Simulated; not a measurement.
Input and command of a calculation (plane waves; scalar-relativistic PAW potentials unless the input names others):

```yaml
crystal:
  lattice:
    - [3.0571855806, 0.0, 0.0]
    - [-1.5285927903, 2.6476003769, 0.0]
    - [0.0, 0.0, 30.0]
  atoms:
    - { symbol: W, position: [0.3333333333, 0.6666666667, 0.5381647841] }
    - { symbol: W, position: [0.6666666667, 0.3333333333, 0.4618352159] }
    - { symbol: C, position: [0.0, 0.0, 0.5] }
  periodic: [true, true, false]
basis:
  ecutwfc: 420
kpoints:
  mp_grid: { grid: [18, 18, 1] }
hamiltonian:
  xc: pbe
  dispersion: d3bj
  hubbard: { sites: [{ species: C, l: f, u_eff: 30.0 }] }
scf:
  occupations: { method: gaussian, width: 0.1 }
  max_iter: 75
output:
  forces: true
  eigenvalues: true
  stress: true
```

```bash
dft run input.yaml --threads 1 --pin off --max-ram 2560MiB --backend cpu --events-out ev --progress --plain --runs-dir out
```

What is wrong with this input?

The program refuses it, because of a U on a shell that isn't there (hamiltonian.hubbard: not typed → {"sites": [{"species": "C", "l": "f", "u_eff": 30.0}]}). Without that key it is accepted.

Abridged log:
```
Error: inconsistent input (hamiltonian.hubbard.sites[].l, hamiltonian.hubbard.sites[].shell): the file of C doesn't list 4f, and it can't be added: PBE doesn't bind the shell 4f of the free atom, whose level lies at +1.13 eV. Type an atom or ion with it (hamiltonian.pseudopotentials.projection_atoms), take another file or name another shell
```

Cost: 1 run of about 0.0068 core-minutes, on Intel Xeon Processor @ 2.50GHz (Skylake/Cascade Lake) (shared hosts).